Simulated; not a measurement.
**C started on a Sr site in cubic perovskite SrTiO3, 40 atoms, charge 0**

All numbers come from an electronic-structure code (PAW, plane waves, no spin–orbit coupling) at the single k point (¼, ¼, ¼) without its symmetry partners. The atoms were relaxed with PBEsol in a fixed cell; other functionals are single points on those atoms unless said otherwise. The valence top and gap of the host come from its small cell on a dense mesh, with the band extrema sought between the mesh points, lined up by the mean potential, PBEsol gap 1.85 eV, HSE06 gap 3.37 eV.

Cell: a = 7.783 Å, b = 7.783 Å, c = 7.783 Å, α = 90.00°, β = 90.00°, γ = 90.00°.

Nearest atoms after relaxation, from the placed atom (for vacancies from the middle of the vacant sites): O at 1.36 Å, O at 1.36 Å, Ti at 2.58 Å, O at 2.70 Å, O at 2.71 Å, O at 2.76 Å, Ti at 3.02 Å, Ti at 3.03 Å.

Chemical potentials μ are those of reference phases of the elements at zero temperature by the same functional (the usual solids, diamond for C, grey Sn, and the molecules H2, N2, O2, F2, Cl2, Br2 and S8).

| functional | E(defect) − E(host) − Σ nμ + q·E_VBM (eV) | monopole (eV) | alignment (eV) | formation energy at E_F = VBM (eV) | moment (μB) | wall time, shared host |
| --- | --- | --- | --- | --- | --- | --- |
| PBEsol | 8.91 | 0.00 | 0.00 | 8.91 | 0 (no spin) | 48 s on NVIDIA H100 (relaxation) |
| HSE06 | 9.09 | 0.00 | 0.00 | 9.09 | 0 (no spin) | 29 s on NVIDIA H100 |

HSE06 one-electron levels near the gap (the ten most localised at most), from the host's valence top:

| level (eV) | spin | filling | atoms sharing it | element of the atom with most weight |
| --- | --- | --- | --- | --- |
| -0.27 | both | 2.00 | 13.1 | spread |
| 0.96 | both | 2.00 | 2.6 | C |

All elements are taken at their own reference at once; growth conditions shift these energies, within the limits that competing phases set.

The ideal cubic host may itself distort, and that gain is in these energies.

One k point and a cell of this size can leave errors of several tenths of an eV in such numbers.

Carbon does not act as a simple size-matched replacement for Sr. It forms two short bonds to oxygen at 1.36 Å, in the range of C–O single bonds with some multiple character, while the next neighbours lie far outside bonding distance. The cause is the small size of carbon and its preference for directional covalent bonds, which the wide cage, suited to a large ionic cation, cannot satisfy at its centre.

The filled, carbon-centred level at 0.96 eV lies in the lower part of the HSE06 gap. Together with the two short bonds, it suggests divalent carbon that keeps a lone pair, a carbonite-like unit formally isovalent with the Sr it replaces. The high formation energy, 9.09 eV with HSE06, probably reflects the loss of strong ionic Sr–O bonding, which two C–O bonds only partly repay.

The occupied gap level makes hole capture or donor behaviour conceivable, but whether carbon would then oxidise towards a carbonate-like configuration remains open without relaxed positive charge states.
